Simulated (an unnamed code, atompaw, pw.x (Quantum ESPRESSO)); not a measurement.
# Ta: does the PAW (atompaw) potential hold in the solid?

| Item | Value |
| --- | --- |
| Element | Ta (Z = 73) |
| Generator | atompaw 4.2.0.5 |
| Type | PAW |
| Functional | PBE |
| Relativity | scalar-relativistic |
| Frozen core | [Kr] 4d10 4f14 |
| Valence charge | 13 |
| Reference configuration | 5s2 5p6 5d3 6s2 6p0 |
| Partial waves | 5s (bound): rc 1.40 bohr; 6s (bound): rc 1.95 bohr; 5p (bound): rc 2.20 bohr; 6p (bound, empty): rc 2.90 bohr; 5d (bound): rc 2.90 bohr; 5d channel at 2.74 Ry: rc 2.90 bohr |
| Local potential | troulliermartins scheme with l = 3 at 0 Ry, radius 2.35 bohr |
| Core correction | smooth core density matched at 2.35 bohr |
| Augmentation charge | sinc compensation charge, radius 2.80 bohr; PAW radius 2.90 bohr; waves and projectors: custom rrkj vanderbiltortho |

Atomic tests: cutoffs needed: 25 Ry and 40 Ry (the cutoffs (Ry, on a coarse ladder) from which the occupation-weighted sum of valence levels, in a spherical-Bessel basis at the reference potential, stays within 10 and 1 mRy of its value at 400 Ry); ghost test: no extra level below or beside the all-electron valence levels (s, p, d, f tested) (spherical-Bessel basis up to 400 Ry, 20 bohr box); lowest eigenvalue of the overlap operator: 0.18 (s channel).

Crystal test: bcc Ta in pw.x 7.5, no spin, 14³ k-points, Fermi–Dirac smearing 0.01 Ry, cutoffs 50/500 Ry. The lattice is a test structure that the element need not adopt, and mesh and smearing are coarse.

pw.x input:

```
&control
  calculation='scf', prefix='x', pseudo_dir='./', outdir='./tmp', tstress=.true., disk_io='none'
/
&system
  ibrav=0, nat=1, ntyp=1, ecutwfc=50, ecutrho=500, nbnd=14,
  occupations='smearing', smearing='fd', degauss=0.01
/
&electrons
  conv_thr=1e-09, mixing_beta=0.4, electron_maxstep=70
/
ATOMIC_SPECIES
Ta 1.0 Ta.UPF
CELL_PARAMETERS angstrom
  -1.65681297 1.65681297 1.65681297
  1.65681297 -1.65681297 1.65681297
  1.65681297 1.65681297 -1.65681297
ATOMIC_POSITIONS crystal
Ta 0.0000 0.0000 0.0000
K_POINTS automatic
14 14 14 0 0 0
```

```bash
pw.x < Ta.scf.in > Ta.scf.out
```

Problem. How does the run end?

Solution. It converges; the pressure is -0.34 GPa against 1.22 GPa from all-electron LAPW. The largest radius (2.90 bohr) exceeds half the bond length (2.71 bohr), so the spheres overlap, which is one possible source of error among others. The log shows:

```
     Exchange-correlation= SLA PW PBX PBC
     number of k points=   104  Fermi-Dirac smearing, width (Ry)=  0.0100
     iteration #  1     ecut=    50.00 Ry     beta= 0.40
     total energy              =    -727.14263500 Ry
     estimated scf accuracy    <       0.13197658 Ry
     iteration #  2     ecut=    50.00 Ry     beta= 0.40
     total energy              =    -727.14691471 Ry
     estimated scf accuracy    <       0.01602229 Ry
     iteration #  3     ecut=    50.00 Ry     beta= 0.40
     total energy              =    -727.14920029 Ry
     estimated scf accuracy    <       0.00054771 Ry
     iteration #  4     ecut=    50.00 Ry     beta= 0.40
     total energy              =    -727.14958884 Ry
     estimated scf accuracy    <       0.00140320 Ry
     [... 6 iterations left out ...]
     iteration # 11     ecut=    50.00 Ry     beta= 0.40
     total energy              =    -727.15012295 Ry
     estimated scf accuracy    <          5.1E-09 Ry
     iteration # 12     ecut=    50.00 Ry     beta= 0.40
     total energy              =    -727.15012296 Ry
     estimated scf accuracy    <       0.00000001 Ry
     iteration # 13     ecut=    50.00 Ry     beta= 0.40
     total energy              =    -727.15012297 Ry
     estimated scf accuracy    <          1.2E-09 Ry
     iteration # 14     ecut=    50.00 Ry     beta= 0.40
     the Fermi energy is    17.5574 ev
!    total energy              =    -727.15012297 Ry
     estimated scf accuracy    <          4.3E-10 Ry
     smearing contrib. (-TS)   =      -0.00554991 Ry
     The total energy is F=E-TS. E is the sum of the following terms:
     one-electron contribution =     -12.04753730 Ry
     hartree contribution      =      19.05830916 Ry
     xc contribution           =     -14.56047578 Ry
     ewald contribution        =     -98.21872040 Ry
     one-center paw contrib.   =    -621.37614873 Ry
     convergence has been achieved in  14 iterations
          total   stress  (Ry/bohr**3)                   (kbar)     P=       -3.44
     Message from routine punch:
     Nothing written, as per user request (disk_io='none')
```

One of the runs behind this, made with atompaw, took 25 s (wall time) on one thread of Intel Xeon Platinum 8259CL. The command was `atompaw < Ta.input > Ta.log`. The machine was shared, so the time is rough.
